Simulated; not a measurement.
**Structure search for Rb2ZrH4**

These are results of an electronic-structure code, DFT PBE, scalar-relativistic, plane waves, PAW, not measurements. All cells share a 420 eV cutoff and Γ-centred k meshes spaced at most about 0.3 Å⁻¹ (about 0.25 or finer for metals, 2π included). Spin is collinear in cells that carry moments; the others ran without spin or lost their moments.

Formation energies are uncorrected and refer to the elements' standard structures at the same level (H₂ as a molecule).

These are static total energies at zero pressure. The comparison covers the computed candidates alone. For metals, differences of a few meV/atom aren't resolved. Kohn–Sham gaps at this level usually fall short of measured ones. With hydrogen, zero-point motion can shift formation energies by some tens of meV/atom. The magnetic state reached may not be the lowest.

Invented guesses were relaxed alike, and ends that match in structure, energy and magnetic state were merged. ΔE counts from the first row. Coordination counts H atoms around Rb and Zr (those within 1.25 times the shortest such distance or 1.15 times the sum of covalent radii; a plus sign parts nearer from farther groups; a slash parts the counts of unlike sites).

| # | reached from | type and space group | atoms | Å³/atom | coordination | ΔE (meV/atom) | gap on mesh (eV) | moments |
| --- | --- | --- | --- | --- | --- | --- | --- | --- |
| 1 | EuAg4Sb2 type (R-3m) | R-3m (No. 166) | 7 | 19.9 | Rb 3, Zr 8 | 0 | 0.00 | none |
| 2 | random cell | P-4m2 (No. 115) | 7 | 22.8 | Rb 6, Zr 6 | 10 | 0.00 | none |
| 3 | Ca4P2O type (I4/mmm) | K2NiF4, I4/mmm (No. 139) | 7 | 18.9 | Rb 9, Zr 6 | 30 | 0.00 | parallel, 0.3 μB |
| 4 | Ho2MnGe4 type (Amm2) | Amm2 (No. 38) | 7 | 18.6 | Rb 6/4+4, Zr 5 | 60 | 0.39 | none |
| 5 | random cell | P4/mmm (No. 123) | 7 | 25.5 | Rb 4, Zr 8 | 139 | 0.00 | none |

The lowest: Space group R-3m (No. 166), trigonal, a = 3.711 Å, c = 34.970 Å. Around Rb lie 3 H at 2.58 Å, 6 Rb at 3.71 Å, 4 H at 3.74–3.82 Å and 3 Zr at 4.06 Å; Zr has 2 H at 2.00 Å, 6 H at 2.16 Å, 6 Zr at 3.71 Å and 6 Rb at 4.06 Å; H on its first site has 1 Zr at 2.00 Å and 3 Rb at 2.58 Å; around H on its second site lie 3 Zr at 2.16 Å and 3 H at 2.22 Å. Its energy over the elements is −0.11 eV/atom. It lies below the elements, which doesn't yet make it stable against other compounds or structures. An observed structure of this formula, if there is one, may be missing.

```xyz
7
Lattice="1.8554 1.0712 11.6565 -1.8554 1.0712 11.6565 0.0000 -2.1425 11.6565" Properties=species:S:1:pos:R:3 pbc="T T T"
Rb    0.0000    0.0000   26.7638
Rb    0.0000    0.0000    8.2058
Zr    0.0000    0.0000    0.0000
H     0.0000    0.0000   32.9651
H     0.0000    0.0000    2.0045
H     0.0000    0.0000   23.0280
H     0.0000    0.0000   11.9416
```

The second: Space group P-4m2 (No. 115), tetragonal, a = 3.779 Å, c = 11.181 Å. Rb is surrounded by 6 H at 2.84–3.00 Å, 4 Rb at 3.78 Å and 4 Zr at 4.01 Å; around Zr lie 6 H at 2.00–2.04 Å, 4 Zr at 3.78 Å and 8 Rb at 4.01 Å; around H on its first site lie 2 Zr at 2.00 Å, 2 H at 2.34 Å, 4 H at 2.98 Å and 2 Rb at 3.00 Å; around H on its second site lie 1 Zr at 2.04 Å, 2 H at 2.34 Å and 4 Rb at 2.84 Å. Counting H atoms around Rb and Zr, the first has Rb 3, Zr 8 and the second has Rb 6, Zr 6. Cells relaxed within their symmetry can be saddle points.

```cif
data_structure
_symmetry_space_group_name_H-M 'P-4m2'
_symmetry_Int_Tables_number 115
_cell_length_a 3.7790
_cell_length_b 3.7790
_cell_length_c 11.1809
_cell_angle_alpha 90.000
_cell_angle_beta 90.000
_cell_angle_gamma 90.000
_cell_volume 159.67
loop_
_atom_site_label
_atom_site_type_symbol
_atom_site_symmetry_multiplicity
_atom_site_Wyckoff_symbol
_atom_site_fract_x
_atom_site_fract_y
_atom_site_fract_z
_atom_site_occupancy
Rb1 Rb 2 e 0.00000 0.00000 0.76790 1
Zr1 Zr 1 c 0.50000 0.50000 0.50000 1
H1 H 2 g 0.00000 0.50000 0.44061 1
H2 H 2 f 0.50000 0.50000 0.31751 1
```

Some structure types and database cells were kept out of the candidates from the start, so a known form may be missing.
